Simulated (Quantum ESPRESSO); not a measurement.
# BAs (F-43m): zone-centre phonons, part 3 of 4

Which modes does BAs (F-43m) have at the zone centre?

Quantum ESPRESSO 7.5; DFT LDA, scalar-relativistic, plane waves, PseudoDojo norm-conserving pseudopotentials.

So far. Step 6 (Zone-centre analysis): The rule moves no optical mode by more than 0.1 cm⁻¹. Step 7 (Modes along a direction of q (1 0 0)): The field moves one mode, from 701 to 705 cm⁻¹; the others stay.

**9. Linear response at Γ, volume × 0.94**

It starts from a fresh copy of the ground state of step 8.

The input, ph.in:

```
phonons
&INPUTPH
  prefix = 'x'
  outdir = './tmp'
  fildyn = 's.dyn'
  tr2_ph = 1.0d-18
  epsil  = .true.
/
0.000000000000 0.000000000000 0.000000000000
```

Launch:

```bash
OMP_NUM_THREADS=1 mpirun -n 4 ph.x -nk 4 -in ph.in > ph.out
```

Log:

```text
[banners, grids, parts of the stress and lines that vanish by symmetry left out]
[banner, memory and clock lines left out]
Program PHONON v.7.5

     ./tmp/x.save/

     IMPORTANT: XC functional enforced from input :
     Exchange-correlation= PW
                           (   1   4   0   0   0   0   0)
     Any further DFT definition will be discarded
     Please, verify this is what you really want

     G-vector sticks info

     Reading collected, re-writing distributed wavefunctions in ./tmp/

     Number and degeneracy of irreps per q-point
       N         xq(1)         xq(2)         xq(3)   N irreps
       1   0.000000000   0.000000000   0.000000000       2
        3   3

     Calculation of q =    0.0000000   0.0000000   0.0000000

     phonons

     bravais-lattice index     =            0
     lattice parameter (alat)  =       6.1939  a.u.
     unit-cell volume          =     168.0230 (a.u.)^3
     number of atoms/cell      =            2
     number of atomic types    =            2
     kinetic-energy cut-off    =      88.0000  Ry
     charge density cut-off    =     352.0000  Ry
     convergence threshold     =      1.0E-18
     beta                      =       0.7000
     number of iterations used =            4
     Exchange-correlation= PW
                           (   1   4   0   0   0   0   0)

     celldm(1)=    6.19386  celldm(2)=    0.00000  celldm(3)=    0.00000
     celldm(4)=    0.00000  celldm(5)=    0.00000  celldm(6)=    0.00000

     crystal axes: (cart. coord. in units of alat)
               a(1) = ( -0.7071  0.0000  0.7071 )
               a(2) = (  0.0000  0.7071  0.7071 )
               a(3) = ( -0.7071  0.7071  0.0000 )

     reciprocal axes: (cart. coord. in units 2 pi/alat)
               b(1) = ( -0.7071 -0.7071  0.7071 )
               b(2) = (  0.7071  0.7071  0.7071 )
               b(3) = ( -0.7071  0.7071 -0.7071 )

     Atoms inside the unit cell:

     Cartesian axes

     site n.  atom      mass           positions (alat units)
        1  B      10.8100   tau(    1) = (    0.00000    0.00000    0.00000  )
        2  As     74.9216   tau(    2) = (   -0.35355    0.35355    0.35355  )

     Computing dynamical matrix for
                    q = (   0.0000000   0.0000000   0.0000000 )

     25 Sym.Ops. (with q -> -q+G )

     G cutoff =  342.0625  (  18883 G-vectors)     FFT grid: ( 40, 40, 40)
     number of k points=    72
                       cart. coord. in units 2pi/alat
        k(    1) = (   0.0000000   0.0000000   0.0000000), wk =   0.0011574
        k(    2) = (  -0.0589256   0.0589256  -0.0589256), wk =   0.0092593
        k(    3) = (  -0.1178511   0.1178511  -0.1178511), wk =   0.0092593
        [... further k-points left out ...]

     PseudoPot. # 1 for B  read from file:
     ./pseudo/B.upf
     Pseudo is Norm-conserving + core correction, Zval =  3.0
     Using radial grid of 1498 points,  4 beta functions with:
                l(1) =   0
                l(2) =   0
                l(3) =   1
                l(4) =   1

     PseudoPot. # 2 for As read from file:
     ./pseudo/As.upf
     Pseudo is Norm-conserving + core correction, Zval = 15.0
     Using radial grid of 1326 points,  6 beta functions with:
                l(1) =   0
                l(2) =   0
                l(3) =   1
                l(4) =   1
                l(5) =   2
                l(6) =   2

     Mode symmetry, T_d (-43m)  point group:

     Electric field:
     Dielectric constant
     Born effective charges as d Force / d E

     Atomic displacements:
     There are    2 irreducible representations

     Representation     1      3 modes -  To be done

     Representation     2      3 modes -  To be done

     Alpha used in Ewald sum =   2.8000

     Electric Fields Calculation

      iter #   1   av.it.:   8.0
      thresh= 1.000E-02 alpha_mix =  0.700 |ddv_scf|^2 =  8.811E-08

      iter #   2   av.it.:  14.7
      thresh= 2.968E-05 alpha_mix =  0.700 |ddv_scf|^2 =  3.585E-09

      iter #   3   av.it.:  15.2
      thresh= 5.988E-06 alpha_mix =  0.700 |ddv_scf|^2 =  2.374E-10

      iter #   4   av.it.:  14.8
      thresh= 1.541E-06 alpha_mix =  0.700 |ddv_scf|^2 =  2.241E-12

      iter #   5   av.it.:  14.6
      thresh= 1.497E-07 alpha_mix =  0.700 |ddv_scf|^2 =  1.202E-13

      iter #   6   av.it.:  14.6
      thresh= 3.467E-08 alpha_mix =  0.700 |ddv_scf|^2 =  4.300E-16

      iter #   7   av.it.:  14.5
      thresh= 2.074E-09 alpha_mix =  0.700 |ddv_scf|^2 =  2.343E-17

      iter #   8   av.it.:  14.8
      thresh= 4.841E-10 alpha_mix =  0.700 |ddv_scf|^2 =  2.346E-20

     End of electric fields calculation

          Dielectric constant in cartesian axis

          (       9.428007907      -0.000000000      -0.000000000 )
          (      -0.000000000       9.428007907      -0.000000000 )
          (      -0.000000000      -0.000000000       9.428007907 )

          Effective charges (d Force / dE) in cartesian axis without acoustic sum rule applied (asr)

           atom    1  B     Mean Z*:       -0.71680
      Ex  (       -0.71680        0.00000       -0.00000 )
      Ey  (        0.00000       -0.71680       -0.00000 )
      Ez  (        0.00000       -0.00000       -0.71680 )
           atom    2  As    Mean Z*:        0.71247
      Ex  (        0.71247       -0.00000        0.00000 )
      Ey  (       -0.00000        0.71247       -0.00000 )
      Ez  (        0.00000        0.00000        0.71247 )

          Effective charges Sum: Mean:       -0.00433
             -0.00433       -0.00000        0.00000
             -0.00000       -0.00433        0.00000
              0.00000       -0.00000       -0.00433

          Effective charges (d Force / dE) in cartesian axis with asr applied:
           atom    1  B     Mean Z*:       -0.71464
      E*x (       -0.71464        0.00000       -0.00000 )
      E*y (        0.00000       -0.71464       -0.00000 )
      E*z (       -0.00000       -0.00000       -0.71464 )
           atom    2  As    Mean Z*:        0.71464
      E*x (        0.71464       -0.00000        0.00000 )
      E*y (       -0.00000        0.71464        0.00000 )
      E*z (        0.00000        0.00000        0.71464 )

     Representation #   1 modes #   1   2   3

     Self-consistent Calculation

      iter #   1   av.it.:  10.9
      thresh= 1.000E-02 alpha_mix =  0.700 |ddv_scf|^2 =  6.968E-06

      iter #   2   av.it.:  15.4
      thresh= 2.640E-04 alpha_mix =  0.700 |ddv_scf|^2 =  9.811E-07

      iter #   3   av.it.:  14.9
      thresh= 9.905E-05 alpha_mix =  0.700 |ddv_scf|^2 =  1.128E-09

      iter #   4   av.it.:  14.8
      thresh= 3.359E-06 alpha_mix =  0.700 |ddv_scf|^2 =  2.298E-11

      iter #   5   av.it.:  13.8
      thresh= 4.793E-07 alpha_mix =  0.700 |ddv_scf|^2 =  4.791E-13

      iter #   6   av.it.:  14.7
      thresh= 6.922E-08 alpha_mix =  0.700 |ddv_scf|^2 =  3.966E-15

      iter #   7   av.it.:  13.9
      thresh= 6.298E-09 alpha_mix =  0.700 |ddv_scf|^2 =  1.365E-16

      iter #   8   av.it.:  14.6
      thresh= 1.168E-09 alpha_mix =  0.700 |ddv_scf|^2 =  7.258E-19

     End of self-consistent calculation

     Convergence has been achieved

     Representation #   2 modes #   4   5   6

     Self-consistent Calculation

      iter #   1   av.it.:   6.9
      thresh= 1.000E-02 alpha_mix =  0.700 |ddv_scf|^2 =  3.053E-08

      iter #   2   av.it.:  14.7
      thresh= 1.747E-05 alpha_mix =  0.700 |ddv_scf|^2 =  2.092E-10

      iter #   3   av.it.:  15.2
      thresh= 1.446E-06 alpha_mix =  0.700 |ddv_scf|^2 =  1.547E-11

      iter #   4   av.it.:  15.1
      thresh= 3.933E-07 alpha_mix =  0.700 |ddv_scf|^2 =  1.290E-12

      iter #   5   av.it.:  14.9
      thresh= 1.136E-07 alpha_mix =  0.700 |ddv_scf|^2 =  2.296E-15

      iter #   6   av.it.:  15.1
      thresh= 4.792E-09 alpha_mix =  0.700 |ddv_scf|^2 =  2.684E-17

      iter #   7   av.it.:  14.9
      thresh= 5.181E-10 alpha_mix =  0.700 |ddv_scf|^2 =  7.470E-19

     End of self-consistent calculation

     Convergence has been achieved

     Number of q in the star =    1
     List of q in the star:
          1   0.000000000   0.000000000   0.000000000

          Dielectric constant in cartesian axis

          (       9.428007907      -0.000000000      -0.000000000 )
          (      -0.000000000       9.428007907      -0.000000000 )
          (      -0.000000000      -0.000000000       9.428007907 )

          Effective charges (d Force / dE) in cartesian axis without acoustic sum rule applied (asr)

           atom    1  B     Mean Z*:       -0.71680
      Ex  (       -0.71680        0.00000       -0.00000 )
      Ey  (        0.00000       -0.71680       -0.00000 )
      Ez  (        0.00000       -0.00000       -0.71680 )
           atom    2  As    Mean Z*:        0.71247
      Ex  (        0.71247       -0.00000        0.00000 )
      Ey  (       -0.00000        0.71247       -0.00000 )
      Ez  (        0.00000        0.00000        0.71247 )

          Effective charges Sum: Mean:       -0.00433
             -0.00433       -0.00000        0.00000
             -0.00000       -0.00433        0.00000
              0.00000       -0.00000       -0.00433

          Effective charges (d Force / dE) in cartesian axis with asr applied:
           atom    1  B     Mean Z*:       -0.71464
      E*x (       -0.71464        0.00000       -0.00000 )
      E*y (        0.00000       -0.71464       -0.00000 )
      E*z (       -0.00000       -0.00000       -0.71464 )
           atom    2  As    Mean Z*:        0.71464
      E*x (        0.71464       -0.00000        0.00000 )
      E*y (       -0.00000        0.71464        0.00000 )
      E*z (        0.00000        0.00000        0.71464 )

     Diagonalizing the dynamical matrix

     q = (    0.000000000   0.000000000   0.000000000 )

 **************************************************************************
     freq (    1) =       0.052764 [THz] =       1.760024 [cm-1]
     freq (    2) =       0.052764 [THz] =       1.760024 [cm-1]
     freq (    3) =       0.052764 [THz] =       1.760024 [cm-1]
     freq (    4) =      22.350705 [THz] =     745.539255 [cm-1]
     freq (    5) =      22.350705 [THz] =     745.539255 [cm-1]
     freq (    6) =      22.350705 [THz] =     745.539255 [cm-1]
 **************************************************************************

     Mode symmetry, T_d (-43m)  point group:

     freq (   1-   3) =          1.8  [cm-1]   --> T_2  G_15 P_4   I+R
     freq (   4-   6) =        745.5  [cm-1]   --> T_2  G_15 P_4   I+R
```

Run time: 2.9 min. Hardware: 4 MPI ranks of Arm Neoverse V2, shared host.

This step gave:

- miss of the charge sum rule: 0.004330 e
- largest acoustic frequency at the zone centre before the sum rule: 1.76 cm⁻¹
- highest optical zone-centre mode (no LO-TO term): 745.5 cm⁻¹
- lowest optical zone-centre mode: 745.5 cm⁻¹
- mean high-frequency dielectric constant: 9.428
- largest Born charge in size (third of the trace): 0.7168 e

Born charge (rows field, columns displacement), before the sum rule (e), principal values of the symmetric part by kind of site:

| atom | atoms with these values | low | middle | high | mean |
| --- | --- | --- | --- | --- | --- |
| B1 | 1 | -0.7168 | -0.7168 | -0.7168 | -0.7168 |
| As2 | 1 | 0.7125 | 0.7125 | 0.7125 | 0.7125 |

In full for As2:

```
0.7125 0.0000 0.0000
0.0000 0.7125 0.0000
0.0000 0.0000 0.7125
```

High-frequency dielectric tensor:

```
9.43 0.00 0.00
0.00 9.43 0.00
0.00 0.00 9.43
```

The highest optical mode without the LO-TO term lies at 745.5 cm⁻¹.

**10. Self-consistent run for the response, volume × 0.97**

The input, scf.in:

```
&CONTROL
  calculation = 'scf'
  prefix      = 'x'
  outdir      = './tmp'
  pseudo_dir  = './pseudo'
  tprnfor     = .true.
  tstress     = .true.
/
&SYSTEM
  ibrav       = 0
  nat         = 2
  ntyp        = 2
  ecutwfc     = 88.0
  occupations = 'fixed'
  nbnd        = 11
/
&ELECTRONS
  conv_thr         = 1.0d-12
  mixing_beta      = 0.7
  electron_maxstep = 100
/
ATOMIC_SPECIES
 B      10.8100  B.upf
 As     74.9216  As.upf
CELL_PARAMETERS angstrom
    -2.342045652    0.000000000    2.342045652
     0.000000000    2.342045652    2.342045652
    -2.342045652    2.342045652    0.000000000
ATOMIC_POSITIONS crystal
 B      0.000000000   0.000000000   0.000000000
 As     0.250000000   0.250000000   0.250000000
K_POINTS automatic
 12 12 12 0 0 0
```

Launch:

```bash
OMP_NUM_THREADS=1 mpirun -n 4 pw.x -nk 4 -in scf.in > scf.out
```

Log:

```text
[banners, grids, parts of the stress and lines that vanish by symmetry left out]
[banner, memory and clock lines left out]
Program PWSCF v.7.5

[...]
kinetic-energy cutoff     =      88.0000  Ry
     charge density cutoff     =     352.0000  Ry
     scf convergence threshold =      1.0E-12
[...]
Exchange-correlation= SLA  PW   NOGX NOGC
                           (   1   4   0   0   0   0   0)
[...]
24 Sym. Ops. (no inversion) found
[...]
number of k points=    72
[...]
c_bands:  1 eigenvalues not converged
[...]
End of self-consistent calculation
[...]
highest occupied, lowest unoccupied level (ev):    12.0329   13.1266
!    total energy              =    -217.87011747 Ry
[...]
convergence has been achieved in  10 iterations
[...]
atom    1 type  1   force =    -0.00000000    0.00000000    0.00000000
     atom    2 type  2   force =     0.00000000    0.00000000   -0.00000000
     Total force =     0.000000     Total SCF correction =     0.000000
[...]
total   stress  (Ry/bohr**3)                   (kbar)     P=       47.46
[...]
XML data file, charge density, pseudopotentials, collected wavefunctions
```

Run time: 8.4 s. Hardware: 4 MPI ranks; 33 s of CPU time.

Read from the output:

- volume per atom: 12.85 Å³
- pressure: 4.746 GPa
- gap on the k-mesh: 1.094 eV

**11. Zone-centre response, volume × 0.97**

It starts from a fresh copy of the ground state of step 10.

ph.in is that of step 9.

Launch:

```bash
OMP_NUM_THREADS=1 mpirun -n 4 ph.x -nk 4 -in ph.in > ph.out
```

Log:

```text
[banners, grids, parts of the stress and lines that vanish by symmetry left out]
[banner, memory and clock lines left out]
Program PHONON v.7.5

[...]
Exchange-correlation= PW
                           (   1   4   0   0   0   0   0)
[...]
kinetic-energy cut-off    =      88.0000  Ry
     charge density cut-off    =     352.0000  Ry
     convergence threshold     =      1.0E-18
[...]
Exchange-correlation= PW
                           (   1   4   0   0   0   0   0)
[...]
q = (   0.0000000   0.0000000   0.0000000 )
     25 Sym.Ops. (with q -> -q+G )
     G cutoff =  349.3022  (  19339 G-vectors)     FFT grid: ( 40, 40, 40)
     number of k points=    72
[...]
Mode symmetry, T_d (-43m)  point group:
[...]
Dielectric constant
[...]
End of electric fields calculation
          Dielectric constant in cartesian axis
          (       9.525558973      -0.000000000       0.000000000 )
[...]
Ey  (        0.00000       -0.62765        0.00000 )
      Ez  (       -0.00000        0.00000       -0.62765 )
           atom    2  As    Mean Z*:        0.62313
      Ex  (        0.62313        0.00000       -0.00000 )
      Ey  (        0.00000        0.62313       -0.00000 )
      Ez  (       -0.00000       -0.00000        0.62313 )
          Effective charges Sum: Mean:       -0.00452
[...]
Effective charges (d Force / dE) in cartesian axis with asr applied:
           atom    1  B     Mean Z*:       -0.62539
[...]
atom    2  As    Mean Z*:        0.62539
[...]
q = (    0.000000000   0.000000000   0.000000000 )
[...]
freq (    1) =       0.090389 [THz] =       3.015046 [cm-1]
     freq (    2) =       0.090389 [THz] =       3.015046 [cm-1]
     freq (    3) =       0.090389 [THz] =       3.015046 [cm-1]
     freq (    4) =      21.657767 [THz] =     722.425358 [cm-1]
     freq (    5) =      21.657767 [THz] =     722.425358 [cm-1]
     freq (    6) =      21.657767 [THz] =     722.425358 [cm-1]
[...]
Mode symmetry, T_d (-43m)  point group:
     freq (   1-   3) =          3.0  [cm-1]   --> T_2  G_15 P_4   I+R
     freq (   4-   6) =        722.4  [cm-1]   --> T_2  G_15 P_4   I+R
```

Run time: 2.9 min. Hardware: 4 MPI ranks.

This step gave:

```
miss of the charge sum rule                                       : 0.004520 e
largest acoustic frequency at the zone centre before the sum rule : 3.02 cm⁻¹
highest optical zone-centre mode (no LO-TO term)                  : 722.4 cm⁻¹
lowest optical zone-centre mode                                   : 722.4 cm⁻¹
mean high-frequency dielectric constant                           : 9.526
largest Born charge in size (third of the trace)                  : 0.6276 e
```

Born charge (rows field, columns displacement), before the sum rule (e), principal values of the symmetric part by kind of site:

| atom | atoms with these values | low | middle | high | mean |
| --- | --- | --- | --- | --- | --- |
| B1 | 1 | -0.6276 | -0.6276 | -0.6276 | -0.6276 |
| As2 | 1 | 0.6231 | 0.6231 | 0.6231 | 0.6231 |

In full for As2:

```
0.6231 0.0000 0.0000
0.0000 0.6231 0.0000
0.0000 0.0000 0.6231
```

The highest optical mode without the LO-TO term lies at 722.4 cm⁻¹, -23.1 from the run before.

**12. Ground state, volume × 1.03**

Changes to scf.in since step 10:

```diff
@@ -25,5 +25,5 @@
 CELL_PARAMETERS angstrom
-    -2.342045652    0.000000000    2.342045652
-     0.000000000    2.342045652    2.342045652
-    -2.342045652    2.342045652    0.000000000
+    -2.389372457    0.000000000    2.389372457
+     0.000000000    2.389372457    2.389372457
+    -2.389372457    2.389372457    0.000000000
 ATOMIC_POSITIONS crystal
```

Launch:

```bash
OMP_NUM_THREADS=1 mpirun -n 4 pw.x -nk 4 -in scf.in > scf.out
```

Log:

```text
[banners, grids, parts of the stress and lines that vanish by symmetry left out]
[banner, memory and clock lines left out]
Program PWSCF v.7.5

[...]
kinetic-energy cutoff     =      88.0000  Ry
     charge density cutoff     =     352.0000  Ry
     scf convergence threshold =      1.0E-12
[...]
Exchange-correlation= SLA  PW   NOGX NOGC
                           (   1   4   0   0   0   0   0)
[...]
24 Sym. Ops. (no inversion) found
[...]
number of k points=    72
[...]
c_bands:  1 eigenvalues not converged
[...]
End of self-consistent calculation
[...]
highest occupied, lowest unoccupied level (ev):    11.0419   12.1897
!    total energy              =    -217.87020994 Ry
[...]
convergence has been achieved in  11 iterations
[...]
atom    1 type  1   force =     0.00000000   -0.00000000    0.00000000
     atom    2 type  2   force =    -0.00000000    0.00000000   -0.00000000
     Total force =     0.000000     Total SCF correction =     0.000000
[...]
total   stress  (Ry/bohr**3)                   (kbar)     P=      -40.93
[...]
XML data file, charge density, pseudopotentials, collected wavefunctions
```

Run time: 9.7 s. Hardware: 4 MPI ranks.

Read from the output:

```yaml
volume_per_atom: 13.64 Å³
pressure: -4.093 GPa
gap_on_the_k_mesh: 1.148 eV
```

[end of part 3 of 4]

[Host names and launcher messages were left out of these logs when they were recorded.]

[Logs are printed without paths, hosts, clocks, repeated set-up lines and the standing remarks that a program may print on its own settings, such as how far it seeks lower states.]

[Hosts, paths, dates, database ids (printed as entryN), source tags and the programs' standing remarks are cut or masked in the printed files.]
